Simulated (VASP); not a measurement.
# GeSi in VASP: one cell, several levels of theory

What does VASP give for GeSi built on the zincblende prototype, under +3.3 % strain along x alone, the cell held fixed? Runs: PBE, r2SCAN. The results are then set beside those of the unnamed code for the same cell. This is a trial cell built on a prototype, not taken from a measured structure, and it needn't be the compound's ground state.

Program: VASP 6.6.1. PAW datasets, plane waves. No spin polarisation and no zero-point or thermal motion; the cell was built from a prototype and may be hypothetical.

## Step 1: Starting point

The cell comes from an earlier relaxation with r2SCAN in another program, then strained, with the atoms relaxed again.

Space group I-4m2 (No. 119), tetragonal; conventional cell a = 3.921 Å, c = 5.726 Å, 22.00 Å³ an atom. Near Ge stand 4 Si at 2.43 Å; near Si stand 4 Ge at 2.43 Å.

As a file:

```xyz
2
Lattice="0.0000 2.7723 2.7723 2.8630 0.0000 2.7723 2.8630 2.7723 0.0000" Properties=species:S:1:pos:R:3 pbc="T T T"
Ge    0.0000    0.0000    0.0000
Si    1.4315    1.3862    1.3862
```

## Step 2: PBE

The input, INCAR:

```
ENCUT = 520.000000
SIGMA = 0.020000
EDIFF = 1.00e-07
GGA = PE
PREC = Accurate
IBRION = -1
ISIF = 2
ISMEAR = -1
NBANDS = 16
NELM = 120
NSW = 0
LASPH = .TRUE.
LCHARG = .TRUE.
LELF = .TRUE.
LWAVE = .FALSE.
LREAL = .FALSE.
```

The input, KPOINTS:

```
KPOINTS created by Atomic Simulation Environment
0
Gamma
8 8 8
0 0 0
```

The input, KPOINTS_OPT:

```
special points
7
Reciprocal
0.0000000000 0.0000000000 0.0000000000 1
-0.5000000000 -0.5000000000 0.0000000000 1
-0.3750000000 -0.3750000000 0.2500000000 1
-0.3750000000 0.0000000000 0.3750000000 1
0.0000000000 0.0000000000 0.5000000000 1
-0.5000000000 -0.2500000000 0.2500000000 1
-0.4000000000 -0.4000000000 0.0000000000 1
```

The input, POSCAR:

```
Ge Si
 1.0000000000000000
     0.0000000000000000    2.7723312756000000    2.7723312756000000
     2.8629865083000001    0.0000000000000000    2.7723312756000000
     2.8629865083000001    2.7723312756000000    0.0000000000000000
 Ge  Si
   1   1
Cartesian
  0.0000000000000000  0.0000000000000000  0.0000000000000000
  1.4314932541500003  1.3861656378000000  1.3861656378000000
```

The run uses the recommended PBE PAW datasets (18 valence electrons a neutral cell).

Launch:

```console
mpirun -np 1 vasp_std
```

Standard output, without the iteration lines:

```text
POSCAR found type information on POSCAR GeSi
 POSCAR found :  2 types and       2 ions
 LDA part: xc-table for (Slater+PW92), standard interpolation
 POSCAR, INCAR and KPOINTS ok, starting setup
 FFT: planning ... GRIDC
 FFT: planning ... GRID_SOFT
 FFT: planning ... GRID
 WAVECAR not read
 entering main loop
 Start KPOINTS_OPT (optional k-point list driver)
k-point batch [1-7\7]
```

OSZICAR:

```text
N       E                     dE             d eps       ncg     rms          rms(c)
DAV:   1     0.923880773638E+02    0.92388E+02   -0.90957E+03  1968   0.230E+03
DAV:   2     0.109577672614E+01   -0.91292E+02   -0.87556E+02  2080   0.451E+02
DAV:   3    -0.970990083716E+01   -0.10806E+02   -0.10775E+02  2328   0.887E+01
DAV:   4    -0.998671192700E+01   -0.27681E+00   -0.27677E+00  2360   0.147E+01
DAV:   5    -0.999239460549E+01   -0.56827E-02   -0.56826E-02  2368   0.243E+00    0.384E+00
DAV:   6    -0.991543010245E+01    0.76965E-01   -0.30293E-02  2464   0.148E+00    0.230E+00
DAV:   7    -0.987736219348E+01    0.38068E-01   -0.62983E-02  2216   0.185E+00    0.144E-01
DAV:   8    -0.987855125388E+01   -0.11891E-02   -0.41315E-03  2264   0.577E-01    0.758E-02
DAV:   9    -0.987897859022E+01   -0.42734E-03   -0.48791E-04  2336   0.209E-01    0.415E-02
DAV:  10    -0.987899854885E+01   -0.19959E-04   -0.23407E-05  2416   0.408E-02    0.193E-02
DAV:  11    -0.987900293904E+01   -0.43902E-05   -0.10368E-05  2392   0.465E-02    0.248E-03
DAV:  12    -0.987900299928E+01   -0.60241E-07   -0.78894E-07  2512   0.158E-02
   1 F= -.98790030E+01 E0= -.98790030E+01  d E =-.427628E-07
       N       E                     dE             ncg
DAV:   1     0.836564504230E+03   -0.45558E+04      240
DAV:   2     0.246063218289E+03   -0.59050E+03      240
DAV:   3     0.174597763882E+03   -0.71465E+02      280
DAV:   4     0.173008183615E+03   -0.15896E+01      280
DAV:   5     0.172974835868E+03   -0.33348E-01      296
DAV:   6     0.172973889350E+03   -0.94652E-03      296
DAV:   7     0.172973845549E+03   -0.43801E-04      312
DAV:   8     0.172973843644E+03   -0.19050E-05      296
DAV:   9     0.172973843539E+03   -0.10495E-06      272
DAV:  10     0.172973843533E+03   -0.55772E-08      208
```

The lines after F= are the extra pass for the points of KPOINTS_OPT, at fixed density; their E is not a total energy.

Parts of OUTCAR:

```text
k-points           NKPTS =     59   k-points in BZ     NKDIM =     59   number of bands    NBANDS=     16

   NELECT =      18.0000    total number of electrons

   dimension x,y,z NGX =    30 NGY =   30 NGZ =   30
   dimension x,y,z NGXF=    60 NGYF=   60 NGZF=   60

  energy-cutoff  :      520.00
  volume of cell :       44.01
      direct lattice vectors                 reciprocal lattice vectors
     0.000000000  2.772331276  2.772331276    -0.174642807  0.180353627  0.180353627
     2.862986508  0.000000000  2.772331276     0.174642807 -0.180353627  0.180353627
     2.862986508  2.772331276  0.000000000     0.174642807  0.180353627 -0.180353627

 k-points in reciprocal lattice and weights: KPOINTS created by Atomic Simulation Env
   0.00000000  0.00000000  0.00000000       0.002
   0.12500000  0.00000000  0.00000000       0.016
   0.25000000  0.00000000  0.00000000       0.016
   0.37500000  0.00000000  0.00000000       0.016
   0.50000000  0.00000000  0.00000000       0.008
   0.12500000  0.12500000  0.00000000       0.008
   0.25000000  0.12500000  0.00000000       0.031
   0.37500000  0.12500000  0.00000000       0.031
[... 51 more k-points ...]

 E-fermi :   5.3899

 k-point     1 :       0.0000    0.0000    0.0000
  band No.  band energies     occupation
      1     -19.2512      2.00000
      2     -19.2486      2.00000
      3     -19.2486      2.00000
      4     -19.2251      2.00000
      5     -19.2225      2.00000
      6      -7.0838      2.00000
      7       4.9170      2.00000
      8       5.1608      1.99998
      9       5.1608      1.99998
     10       6.3920      0.00000
     11       7.5646      0.00000
     12       7.5646      0.00000
     13       7.6997      0.00000
     14      12.1503      0.00000
     15      13.2395      0.00000
     16      13.8348      0.00000

 k-point     2 :       0.1250    0.0000    0.0000
  band No.  band energies     occupation
      1     -19.2506      2.00000
      2     -19.2483      2.00000
      3     -19.2478      2.00000
      4     -19.2251      2.00000
      5     -19.2224      2.00000
      6      -6.8935      2.00000
      7       3.1712      2.00000
      8       4.6886      2.00000
      9       4.8691      2.00000
     10       6.7902      0.00000
     11       7.9952      0.00000
     12       8.0552      0.00000
     13       8.7912      0.00000
     14      12.7013      0.00000
     15      12.9818      0.00000
     16      13.1664      0.00000

 k-point     3 :       0.2500    0.0000    0.0000
  band No.  band energies     occupation
      1     -19.2498      2.00000
      2     -19.2473      2.00000
      3     -19.2462      2.00000
      4     -19.2250      2.00000
      5     -19.2219      2.00000
      6      -6.3413      2.00000
      7       0.8516      2.00000
      8       4.1635      2.00000
      9       4.3961      2.00000
     10       6.3297      0.00000
     11       8.5848      0.00000
     12       8.6271      0.00000
     13      11.0311      0.00000
     14      12.6964      0.00000
     15      12.8679      0.00000
     16      13.5279      0.00000

 k-point     4 :       0.3750    0.0000    0.0000
  band No.  band energies     occupation
      1     -19.2495      2.00000
      2     -19.2460      2.00000
      3     -19.2447      2.00000
      4     -19.2248      2.00000
      5     -19.2212      2.00000
      6      -5.5307      2.00000
      7      -1.0789      2.00000
      8       3.7890      2.00000
      9       4.0663      2.00000
     10       5.9577      0.00000
     11       8.6155      0.00000
     12       8.7723      0.00000
     13      12.5612      0.00000
     14      13.6650      0.00000
     15      13.9199      0.00000
     16      14.1864      0.00000

 k-point     5 :       0.5000    0.0000    0.0000
  band No.  band energies     occupation
      1     -19.2495      2.00000
      2     -19.2455      2.00000
      3     -19.2442      2.00000
      4     -19.2246      2.00000
      5     -19.2209      2.00000
      6      -4.9870      2.00000
      7      -2.0031      2.00000
      8       3.6582      2.00000
      9       3.9529      2.00000
     10       5.8262      0.00000
     11       8.5468      0.00000
     12       8.7290      0.00000
     13      12.4770      0.00000
     14      15.5022      0.00000
     15      15.5239      0.00000
     16      15.8222      0.00000

 k-point     6 :       0.1250    0.1250    0.0000
  band No.  band energies     occupation
      1     -19.2495      2.00000
      2     -19.2495      2.00000
      3     -19.2472      2.00000
      4     -19.2255      2.00000
      5     -19.2220      2.00000
      6      -6.8247      2.00000
      7       3.3156      2.00000
      8       4.1474      2.00000
      9       4.3017      2.00000
     10       6.9733      0.00000
     11       8.0627      0.00000
     12       8.6122      0.00000
     13       8.8905      0.00000
     14      12.1565      0.00000
     15      13.2898      0.00000
     16      13.6448      0.00000

 k-point     7 :       0.2500    0.1250    0.0000
  band No.  band energies     occupation
      1     -19.2500      2.00000
      2     -19.2475      2.00000
      3     -19.2456      2.00000
      4     -19.2259      2.00000
      5     -19.2214      2.00000
      6      -6.3848      2.00000
      7       1.4618      2.00000
      8       3.6442      2.00000
      9       3.7940      2.00000
     10       7.0503      0.00000
     11       8.0951      0.00000
     12       9.4963      0.00000
     13       9.9350      0.00000
     14      12.2896      0.00000
     15      13.7198      0.00000
     16      14.4363      0.00000

 k-point     8 :       0.3750    0.1250    0.0000
  band No.  band energies     occupation
      1     -19.2498      2.00000
      2     -19.2457      2.00000
      3     -19.2443      2.00000
      4     -19.2257      2.00000
      5     -19.2208      2.00000
      6      -5.6354      2.00000
      7      -0.5090      2.00000
      8       3.1341      2.00000
      9       3.4215      2.00000
     10       6.9486      0.00000
     11       8.4900      0.00000
     12       9.6073      0.00000
     13      10.5439      0.00000
     14      14.1216      0.00000
     15      14.3226      0.00000
     16      14.8314      0.00000

 k-point     9 :       0.5000    0.1250    0.0000
  band No.  band energies     occupation
      1     -19.2494      2.00000
      2     -19.2449      2.00000
      3     -19.2438      2.00000
      4     -19.2252      2.00000
      5     -19.2207      2.00000
      6      -4.8897      2.00000
      7      -1.8412      2.00000
      8       2.7240      2.00000
      9       3.4036      2.00000
     10       6.7733      0.00000
     11       8.6189      0.00000
     12       9.3197      0.00000
     13      12.1723      0.00000
     14      13.9259      0.00000
     15      15.5729      0.00000
     16      16.2457      0.00000

 k-point    10 :      -0.3750    0.1250    0.0000
  band No.  band energies     occupation
      1     -19.2493      2.00000
      2     -19.2451      2.00000
      3     -19.2441      2.00000
      4     -19.2248      2.00000
      5     -19.2212      2.00000
      6      -5.1087      2.00000
      7      -1.4987      2.00000
      8       2.5771      2.00000
      9       3.6802      2.00000
     10       6.8348      0.00000
     11       8.7967      0.00000
     12       9.0770      0.00000
     13      12.6075      0.00000
     14      13.5406      0.00000
     15      14.0559      0.00000
     16      15.8092      0.00000

 k-point    11 :      -0.2500    0.1250   -0.0000
  band No.  band energies     occupation
      1     -19.2498      2.00000
      2     -19.2462      2.00000
      3     -19.2450      2.00000
      4     -19.2249      2.00000
      5     -19.2219      2.00000
      6      -5.9332      2.00000
      7       0.1248      2.00000
      8       2.7750      2.00000
      9       4.1759      2.00000
     10       7.1171      0.00000
     11       8.7401      0.00000
     12       9.0224      0.00000
     13      10.9817      0.00000
     14      12.0792      0.00000
     15      14.2477      0.00000
     16      15.0594      0.00000

 k-point    12 :      -0.1250    0.1250    0.0000
  band No.  band energies     occupation
      1     -19.2505      2.00000
      2     -19.2477      2.00000
      3     -19.2463      2.00000
      4     -19.2250      2.00000
      5     -19.2223      2.00000
      6      -6.5849      2.00000
      7       1.9744      2.00000
      8       3.5146      2.00000
      9       4.6874      2.00000
     10       7.3219      0.00000
     11       8.1218      0.00000
     12       8.4912      0.00000
     13       9.9678      0.00000
     14      11.9417      0.00000
     15      13.2426      0.00000
     16      14.0507      0.00000

[... the tables of k-points 13 to 59 left out ...]

  Total       -0.6204669      0.1742824      0.1742824      0.0000000      0.0000000      0.0000000
  in kB      -22.5886183      6.3448969      6.3448969      0.0000000      0.0000000      0.0000000
  external PRESSURE =      -3.2996082 kB  Pullay stress =       0.0000000 kB

 POSITION                                       TOTAL-FORCE (eV/Angst)
 -----------------------------------------------------------------------------------
      0.00000      0.00000      0.00000         0.000000     -0.000000     -0.000000
      1.43149      1.38617      1.38617         0.000000      0.000000      0.000000
 -----------------------------------------------------------------------------------
    total drift:                                0.000001      0.000001      0.000001

  FREE ENERGIE OF THE ION-ELECTRON SYSTEM (eV)
  ---------------------------------------------------
  free  energy   TOTEN  =        -9.8790029993 eV

  energy  without entropy=       -9.8790029565  energy(sigma->0) =       -9.87900298
```

Hardware: 1 MPI rank of Intel Xeon Platinum 8488C, shared host.

The levels at the points of KPOINTS_OPT are read from vasprun.xml.

Near the gap, in eV above the top of the last filled band v; c is the band after it:

```
point    v−1      v     c   c+1
    Γ   0.00   0.00  1.23  2.40
    X  -3.04  -3.03  0.51  0.79
    U  -4.24  -2.62  1.07  3.89
    K  -4.24  -2.62  1.07  3.89
    L  -1.50  -1.21  0.67  3.39
    W  -3.85  -3.79  3.94  4.12
```

The PBE gap is 0.45 eV and indirect (Γ to (-0.40, -0.40, 0.00)), with 1.23 eV as the least direct one. The pressure is -0.33 GPa; the forces vanish within 0.01 eV/Å.

The maps below are laid out on this run's own conventional cell (a, b, c = 3.921, 3.921, 5.726 Å).

Density in a lattice plane of the grid's cell (edges 3.92 and 5.73 Å, at 0.000 of the third edge), which holds Ge and Si.

Ten even steps from ' ' (-0.18 e/Å³) to '@' (18.84 e/Å³):
```
##++::                      ::++
::..                          ..
                                
                                
                                
                                
                                
                                
                                
                                
                                
                                
                                
                                
                                
                                
                                
::..                          ..
##++::                      ::++
@@##--..                  ..--##
```
Columns run along the first of these edges and rows up along the second, over one cell in 16 and 20 even steps from the bottom left corner. Atoms in the plane (fractional): Ge at (0.00, 0.00), Si at (0.50, 0.25).

ELF in the same plane.

Values, 12 rows by 8 columns:
```
0.22 0.37 0.39 0.25 0.10 0.25 0.39 0.37
0.46 0.43 0.32 0.09 0.02 0.09 0.32 0.43
0.39 0.30 0.12 0.03 0.01 0.03 0.12 0.30
0.11 0.08 0.03 0.02 0.02 0.02 0.03 0.08
0.02 0.02 0.03 0.07 0.10 0.07 0.03 0.02
0.01 0.03 0.12 0.30 0.40 0.30 0.12 0.03
0.02 0.09 0.33 0.57 0.66 0.57 0.33 0.09
0.11 0.26 0.51 0.44 0.37 0.44 0.51 0.26
0.39 0.60 0.79 0.44 0.06 0.44 0.79 0.60
0.46 0.63 0.91 0.84 0.37 0.84 0.91 0.63
0.22 0.48 0.75 0.84 0.65 0.84 0.75 0.48
0.34 0.24 0.51 0.58 0.41 0.58 0.51 0.24
```
Columns run along the first of these edges and rows up along the second, over one cell in 8 and 12 even steps from the bottom left corner. Atoms in the plane (fractional): Ge at (0.00, 0.00), Si at (0.50, 0.25).

Both are smooth fields of the valence electrons: close to the nuclei they are not physical.

The highest ELF values outside the cores: 0.93 on the Si–Ge line, 1.0 Å from Si.

[end of part 1 of 2]

Wall time of the runs with 2 atoms in the input: PBE single point, 68 s; r2SCAN single point, 3.6 min. They ran on one MPI rank of Intel Xeon Platinum 8488C. The times give a sense of scale, and aren't a controlled comparison. The machines were shared with other jobs, which can slow a run.
